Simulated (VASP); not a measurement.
## ZnO in VASP 6.6.1, single-point calculation

INCAR

```
LREAL = .FALSE.
GGA = PE
NBANDS = 49
LCHARG = .FALSE.
ISMEAR = -5
NELM = 120
ENCUT = 520
NSW = 0
PREC = Accurate
LASPH = .TRUE.
SIGMA = 0.2
LWAVE = .FALSE.
IBRION = -1
EDIFF = 1E-7
ISIF = 2
```

KPOINTS

```
KPOINTS created by Atomic Simulation Environment
0
Monkhorst-Pack
10 10 10
0 0 0
```

POSCAR

```
Zn O
 1.0000000000000000
     0.0000000000000000    2.2866375930000000    2.2763938208000001
     2.2866375930000000    0.0000000000000000    2.2763938208000001
     2.2866375930000000    2.2866375930000000    0.0000000000000000
 Zn  O
   1   1
Cartesian
  0.0000000000000000  0.0000000000000000  0.0000000000000000
  1.1433187965000000  1.1433187965000000  1.1381969104000000
```

The recommended PBE PAW datasets give the neutral cell 18 valence electrons.

Command

```
mpirun -np 1 vasp_std
```

Task: How does this run end, and what does it give?

Result: It converged. Results: gap between bands v and c on the k mesh 0.99 eV; least direct gap on the k mesh 0.99 eV; pressure 5.7 GPa. Band v is the last that the valence electrons fill when counted band by band, and c is the next.

OSZICAR

```
N       E                     dE             d eps       ncg     rms          rms(c)
DAV:   1     0.138630655804E+03    0.13863E+03   -0.60690E+03 33875   0.529E+02
DAV:   2     0.127725678735E+01   -0.13735E+03   -0.11689E+03 27850   0.160E+02
DAV:   3    -0.104274814369E+02   -0.11705E+02   -0.11498E+02 32590   0.408E+01
DAV:   4    -0.105298555917E+02   -0.10237E+00   -0.10232E+00 31071   0.376E+00
DAV:   5    -0.105299044487E+02   -0.48857E-04   -0.48856E-04 30947   0.802E-02    0.104E+01
DAV:   6    -0.896839897458E+01    0.15615E+01   -0.85274E-01 35123   0.163E+01    0.684E+00
DAV:   7    -0.891409441582E+01    0.54305E-01   -0.11801E-01 30619   0.384E+00    0.369E+00
DAV:   8    -0.889858256982E+01    0.15512E-01   -0.25446E-02 31616   0.102E+00    0.363E-01
DAV:   9    -0.889915142847E+01   -0.56886E-03   -0.23751E-03 32810   0.188E-01    0.757E-02
DAV:  10    -0.889934658083E+01   -0.19515E-03   -0.61164E-05 30371   0.538E-02    0.513E-02
DAV:  11    -0.889933815589E+01    0.84249E-05   -0.35371E-06 30810   0.270E-02    0.106E-02
DAV:  12    -0.889933725869E+01    0.89720E-06   -0.88061E-07 32439   0.991E-03    0.120E-03
DAV:  13    -0.889933731207E+01   -0.53379E-07   -0.22924E-07 31023   0.250E-03
   1 F= -.88993373E+01 E0= -.88993373E+01  d E =0.000000E+00
```

Standard output (part)

```
POSCAR found type information on POSCAR ZnO
 POSCAR found :  2 types and       2 ions
 LDA part: xc-table for (Slater+PW92), standard interpolation
 POSCAR, INCAR and KPOINTS ok, starting setup
 WAVECAR not read
 entering main loop
```

The shifted mesh misses Γ, so a band edge there is missed.

On sound settings PBE gives a gap of 0.66 eV on its mesh and a pressure of 5.7 GPa for the intended cell.

Time and hardware: the VASP run behind this (2 atoms in its input) took 83 s on one MPI rank of Intel Xeon 6975P-C. The host was shared with other jobs, which can slow a run.
